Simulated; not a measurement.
The calculation used an electronic-structure code, DFT PBE, scalar-relativistic, plane waves, PAW. Cutoff 420 eV, Γ-centred meshes of about 0.25 Å⁻¹ or finer for metals and 0.3 Å⁻¹ for insulators (2π included), Gaussian smearing. No spin polarisation.

All energies are static (0 K, no zero-point motion).

Two relaxed structures of SiBi₂Te₅:

A.

```cif
data_structure
_symmetry_space_group_name_H-M 'I4mm'
_symmetry_Int_Tables_number 107
_cell_length_a 8.0214
_cell_length_b 8.0214
_cell_length_c 8.4699
_cell_angle_alpha 90.000
_cell_angle_beta 90.000
_cell_angle_gamma 90.000
_cell_volume 544.98
loop_
_atom_site_label
_atom_site_type_symbol
_atom_site_symmetry_multiplicity
_atom_site_Wyckoff_symbol
_atom_site_fract_x
_atom_site_fract_y
_atom_site_fract_z
_atom_site_occupancy
Si1 Si 2 a 0.00000 0.00000 0.01843 1
Bi1 Bi 4 b 0.00000 0.50000 0.28869 1
Te1 Te 8 c 0.73545 0.26455 0.44967 1
Te2 Te 2 a 0.00000 0.00000 0.32851 1
```

B.

```cif
data_structure
_symmetry_space_group_name_H-M 'Cmmm'
_symmetry_Int_Tables_number 65
_cell_length_a 8.0548
_cell_length_b 9.1155
_cell_length_c 8.5260
_cell_angle_alpha 90.000
_cell_angle_beta 90.000
_cell_angle_gamma 90.000
_cell_volume 626.01
loop_
_atom_site_label
_atom_site_type_symbol
_atom_site_symmetry_multiplicity
_atom_site_Wyckoff_symbol
_atom_site_fract_x
_atom_site_fract_y
_atom_site_fract_z
_atom_site_occupancy
Si1 Si 2 a 0.00000 0.00000 0.00000 1
Bi1 Bi 4 i 0.50000 0.82378 0.00000 1
Te1 Te 8 o 0.74838 0.00000 0.22726 1
Te2 Te 2 c 0.50000 0.00000 0.50000 1
```

Problem. Which is lower in energy, and by how much?

Solution. A is lower, by 122 meV/atom. A has space group I4mm (No. 107), 34.1 Å³/atom and no gap on its mesh; B has space group Cmmm (No. 65), 39.1 Å³/atom and no gap. The shortest distance is 2.63 Å (Si–Te) in A and 2.80 Å (Si–Te) in B. The denser one is the lower, and pressure would at first widen the difference. Even the lower one lies +0.07 eV/atom against the reference forms of the elements (uncorrected), so neither is stable at this level. In A, around Si lie 5 Te at 2.63–2.73 Å; around Bi lie 4 Te at 3.15 Å; around Te on a site of symmetry m lie 1 Si at 2.73 Å, 2 Bi at 3.15 Å and 1 Te at 3.17 Å; 1 more site not described. In B, Si is surrounded by 4 Te at 2.80 Å and 2 Bi at 2.95 Å; Bi has 1 Si at 2.95 Å, 1 Bi at 3.21 Å and 4 Te at 3.22 Å; Te on a site of symmetry m has 1 Si at 2.80 Å, 1 Te at 3.07 Å and 2 Bi at 3.22 Å; 1 more site not described. Both come from trial cells of a structure search.

These runs have no spin–orbit coupling, which can matter for Bi and Te. Cells relaxed within their symmetry can be saddle points.

Run times: of two of the runs behind this (PBE cell relaxation; inputs of 8 atoms), the shorter needed 4.7 min of wall time and the longer 5.4 min, on one thread of AMD EPYC 7R43 (Zen 3). Launch command: `dft run input.yaml --threads 1 --pin off --max-ram 2560MiB --backend cpu --events-out ev --progress --plain --runs-dir out`. The hosts were shared, and the program was a development build.
